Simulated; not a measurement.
Theory: DFT PBE, scalar-relativistic, plane waves, PAW. Several structures of NaTe2 were relaxed, and the powder pattern of one of them was computed from 10° to 70° in 2θ (λ = 1.5406 Å; lines under 1 % are left out).

Cu Kα1 powder pattern (kinematic, no thermal factors).
| 2θ (°) | relative intensity |
| --- | --- |
| 21.34 | 2 |
| 24.69 | 85 |
| 35.19 | 100 |
| 41.52 | 1 |
| 43.46 | 25 |
| 50.62 | 17 |
| 57.11 | 33 |
| 63.15 | 35 |

Question: Which structure gives it?
A.

```cif
data_structure
_symmetry_space_group_name_H-M 'P6/mmm'
_symmetry_Int_Tables_number 191
_cell_length_a 5.6536
_cell_length_b 5.6536
_cell_length_c 3.2901
_cell_angle_alpha 90.000
_cell_angle_beta 90.000
_cell_angle_gamma 120.000
_cell_volume 91.07
loop_
_atom_site_label
_atom_site_type_symbol
_atom_site_symmetry_multiplicity
_atom_site_Wyckoff_symbol
_atom_site_fract_x
_atom_site_fract_y
_atom_site_fract_z
_atom_site_occupancy
Na1 Na 1 a 0.00000 0.00000 0.00000 1
Te1 Te 2 d 0.33333 0.66667 0.50000 1
```

B.

```cif
data_structure
_symmetry_space_group_name_H-M 'Pnnm'
_symmetry_Int_Tables_number 58
_cell_length_a 5.0690
_cell_length_b 7.9041
_cell_length_c 5.6964
_cell_angle_alpha 90.000
_cell_angle_beta 90.000
_cell_angle_gamma 90.000
_cell_volume 228.23
loop_
_atom_site_label
_atom_site_type_symbol
_atom_site_symmetry_multiplicity
_atom_site_Wyckoff_symbol
_atom_site_fract_x
_atom_site_fract_y
_atom_site_fract_z
_atom_site_occupancy
Na1 Na 2 a 0.50000 0.50000 0.50000 1
Te1 Te 4 g 0.26394 0.90844 0.50000 1
```

C.

```cif
data_structure
_symmetry_space_group_name_H-M 'Fm-3m'
_symmetry_Int_Tables_number 225
_cell_length_a 7.2068
_cell_length_b 7.2068
_cell_length_c 7.2068
_cell_angle_alpha 90.000
_cell_angle_beta 90.000
_cell_angle_gamma 90.000
_cell_volume 374.31
loop_
_atom_site_label
_atom_site_type_symbol
_atom_site_symmetry_multiplicity
_atom_site_Wyckoff_symbol
_atom_site_fract_x
_atom_site_fract_y
_atom_site_fract_z
_atom_site_occupancy
Na1 Na 4 a 0.00000 0.00000 0.00000 1
Te1 Te 8 c 0.25000 0.75000 0.75000 1
```

D.

```cif
data_structure
_symmetry_space_group_name_H-M 'P4/mmm'
_symmetry_Int_Tables_number 123
_cell_length_a 4.4968
_cell_length_b 4.4968
_cell_length_c 4.9895
_cell_angle_alpha 90.000
_cell_angle_beta 90.000
_cell_angle_gamma 90.000
_cell_volume 100.89
loop_
_atom_site_label
_atom_site_type_symbol
_atom_site_symmetry_multiplicity
_atom_site_Wyckoff_symbol
_atom_site_fract_x
_atom_site_fract_y
_atom_site_fract_z
_atom_site_occupancy
Na1 Na 1 b 0.00000 0.00000 0.50000 1
Te1 Te 2 f 0.50000 0.00000 0.00000 1
```

Answer: C. Its strongest line, at 2θ = 35.19°, has d = λ/(2 sin θ) = 2.548 Å and is the (2 2 0) reflection of the conventional Fm-3m cell with a = 7.207 Å. The others have their strongest lines at 31.6° (A); 19.2° (B); 33.4° (D).

The cells needn't be stable.
